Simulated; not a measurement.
**Vibrational response of Ca₂PF**

These are results of an electronic-structure code, DFT PBE, scalar-relativistic, plane waves, PAW, not measurements. Settings: 420 eV plane-wave cutoff, Γ-centred 9×9×9 mesh, fixed occupations. No spin polarisation. Phonons by linear response, acoustic sum rule imposed.

Equilibrium structure at this level:
```yaml
crystal:
  lattice:
    - [2.03905, 1.17725, 5.97539]
    - [-2.03905, 1.17725, 5.97539]
    - [0.00000, -2.35450, 5.97539]
  atoms:
    - { symbol: Ca, position: [0.25097, 0.25097, 0.25097] }
    - { symbol: Ca, position: [0.74903, 0.74903, 0.74903] }
    - { symbol: P, position: [0.00000, 0.00000, 0.00000] }
    - { symbol: F, position: [0.50000, 0.50000, 0.50000] }
```

Its imaginary modes show that this cell, built by swapping an element in a database structure, isn't a minimum of the energy.

Optical modes at Γ (transverse, no macroscopic field); i marks an imaginary frequency:
| frequency (cm⁻¹) | degeneracy | IR intensity of the level ((D/Å)²/amu) |
| --- | --- | --- |
| 87i | 2 | 11.44 |
| 134 | 1 | 9.87 |
| 157 | 2 | 0.00 |
| 252 | 1 | 0.00 |
| 270 | 2 | 22.02 |
| 292 | 1 | 2.28 |

2 of the 9 optical modes are unstable, so the structure is a saddle point of the energy and would distort without enlarging its cell.

- Electronic dielectric constant ε∞ (principal values): 4.83, 6.09, 6.09
- Refractive index √ε∞, mean: 2.38
- Kohn–Sham gap on the mesh: 1.18 eV

Born effective charges (e):
```json
{"atom": "Ca (atom 1)", "Z*xx": "2.36", "Z*yy": "2.36", "Z*zz": "1.97", "mean": "2.23"}
{"atom": "P (atom 3)", "Z*xx": "-3.10", "Z*yy": "-3.10", "Z*zz": "-1.94", "mean": "-2.72"}
{"atom": "F (atom 4)", "Z*xx": "-1.61", "Z*yy": "-1.61", "Z*zz": "-2.00", "mean": "-1.74"}
```

Whether Ca2PF exists in this form wasn't checked.

Run time: the PBE phonon run behind this needed 9.1 min (wall time) on one thread (processor not recorded). The program was a development build.
